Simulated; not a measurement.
input.yaml

```yaml
crystal:
  lattice:
    - [4.9435469054, 0.0, 0.0]
    - [-2.4717734527, 4.2812372048, 0.0]
    - [0.0, 0.0, 3.1043142242]
  atoms:
    - { symbol: Sc, position: [1.0, 1.0, 0.0] }
    - { symbol: Sc, position: [0.3333333333, 0.6666666667, 0.5] }
    - { symbol: Sc, position: [0.6666666667, 0.3333333333, 0.5] }
hamiltonian:
  xc: blyp
  pseudopotentials:
    kind: paw
    paw:
      Sc: "pseudopotentials/Sc.paw"
basis:
  ecutwfc: 420
  fft_grid_basis: typed
kpoints:
  mp_grid: { grid: [8, 8, 11], shift: [0, 0, 0] }
magnetization:
  spin_polarized: false
scf:
  occupations: { method: fermi_dirac, width: 0.1 }
  lower_state_search: "off"
output:
  stress: true
```

Terminal output

```
Engine: dft, aarch64-unknown-linux-gnu
Pseudopotentials: kind: paw
Pseudopotential: Sc, paw, valence charge 11, recommended cutoff 420 eV (normal) 
Functional definition: BLYP
  parameter beta = 0.0042
  parameter a = 0.04918
  parameter b = 0.132
  parameter c = 0.2533
  parameter d = 0.349
  exchange = b88_x(beta = beta)
  correlation = lyp_c(a = a, b = b, c = c, d = d)
Crystal: 3 atoms, lattice volume = 65.701 Å³
Basis set: ecut = 420 eV, 1301 PW (Γ), exchange–correlation on 72×72×48 points (8 copies of the dense FFT grid, shifted against one another)
Bands: 21, of which v1, the nominal top of the filled ones, is band 17 counted from 1 (16 counted from 0)
Symmetry: 24 space group operations
Space group: P6/mmm (ITA 191), of the structure as read, at distance tolerance 4.0e-5 Å
k-points: 60 of 704
Non-local potential: Sc, projectors of the file, l = 0: 3, l = 1: 2, l = 2: 3, l = 3: 1
PAW form: soft (Blöchl's): semilocal exchange-correlation on the pseudo side does not see the compensation charge
PAW frozen core: Sc, regenerated for the run's functional, and the local potential with it (the file was generated under x = pbe(κ = 0.804, μ = 0.2195149727645171), c = pbe(β = 0.06672455060314922))
PAW one-centre angular grid: Sc, 590 points (default); XC on 64 Gauss nodes
Initial density: superposition of atomic densities (neutral atoms: chi_scale 0, normalization atom), corrected by the library's trained network
Initial wavefunctions: pseudopotential atomic-orbital guess
Functional: x = b88, c = lyp
SCF iter   1: F=—  HF=-6425.082220 eV  |F-HF|=—  |Δ(HF+E_count)|=         —  Δρ=8.59e-3  dr2=5.47e-2  ethr=1.77e-3  ⟨swp⟩=3.9  Hψ=4423  notcnv=0
SCF iter   2: F=—  HF=-6425.074373 eV  |F-HF|=—  |Δ(HF+E_count)|=   7.85e-3  Δρ=4.79e-3  dr2=1.78e-2  ethr=1.66e-4  ⟨swp⟩=2.1  Hψ=2096  notcnv=0
SCF iter   3: F=—  HF=-6425.073430 eV  |F-HF|=—  |Δ(HF+E_count)|=   9.42e-4  Δρ=5.44e-4  dr2=1.65e-4  ethr=5.39e-5  ⟨swp⟩=3.0  Hψ=2466  notcnv=0
SCF iter   4: F=—  HF=-6425.073603 eV  |F-HF|=—  |Δ(HF+E_count)|=   1.73e-4  Δρ=9.62e-5  dr2=1.17e-5  ethr=5.01e-7  ⟨swp⟩=3.0  Hψ=2286  notcnv=0
SCF iter   5: F=—  HF=-6425.073603 eV  |F-HF|=—  |Δ(HF+E_count)|=   9.96e-8  Δρ=5.19e-5  dr2=5.25e-6  ethr=3.56e-8  ⟨swp⟩=2.0  Hψ=1601  notcnv=0
SCF iter   6: F=—  HF=-6425.073603 eV  |F-HF|=—  |Δ(HF+E_count)|=   2.80e-7  Δρ=2.21e-5  dr2=5.99e-7  ethr=1.59e-8  ⟨swp⟩=1.9  Hψ=1415  notcnv=0
SCF iter   7: F=-6425.073603 eV  HF=-6425.073603 eV  |F-HF|=2.61e-8  |Δ(HF+E_count)|=   2.32e-8  Δρ=4.93e-6  dr2=3.49e-8  ethr=3.03e-10  ⟨swp⟩=3.8  Hψ=3722  notcnv=0
SCF 1 converged in 7 iterations: F = -6425.073603 eV  dr2 = 3.49e-8
SCF converged after 7 iterations
Free energy (F): -6425.073603 eV
Harris-Foulkes:  -6425.073603 eV  (|F-HF|=2.61e-8)
Internal energy: -6424.894688 eV  (E = F + TS)
E sigma→0 (E₀):  -6424.984145 eV
Entropy (-TS):   -0.178915 eV (-59.638 meV/atom)
Fermi energy:    11.057165 eV
--- Per-component energies (eV) ---
  E_band       = -439.270310
  E_kinetic    = 788.713486
  E_local      = -2399.078668  (includes V_loc(G=0)·N_el)
  E_nonlocal   = 254.647432
  E_hartree    = 824.297589
  E_xc         = -308.914612
  E_vxc        = -382.308108  (∫ρ·V_xc dr)
  E_paw        = -2892.067260  (= ΣΔE_a)
  E_vpaw       = -349.836970  (= ΣTr[D̂ρ^β])
  E_aug_tail   = 0.000028  (compensation charges beyond the density's cutoff)
  E_ewald      = -2692.545291
  E_core_change = 0.052607  (= ΣΔE_core)
  E_smearing   = -0.178915  (= −TS)
  E_closure    = -0.000000  (closes the sum)
  Σ components = -6425.073603   (vs F -6425.073603, Δ=0.00e0)
--- Stress (GPa, compression-positive) ---
        8.002593      -0.000000      -0.000000
       -0.000000       8.002593      -0.000000
       -0.000000      -0.000000       7.883632
  P = ⅓ Tr σ = 7.9629 GPa (79.629 kbar)
```

Launched by

```sh
dft run input.yaml --threads 2 --pin off --max-ram 5120MiB --backend cpu --events-out ev --progress --plain --runs-dir out
```

On 2 threads of Arm Neoverse V1 (shared host) this took about 2.4 s of wall time and 4.5 s of CPU time.
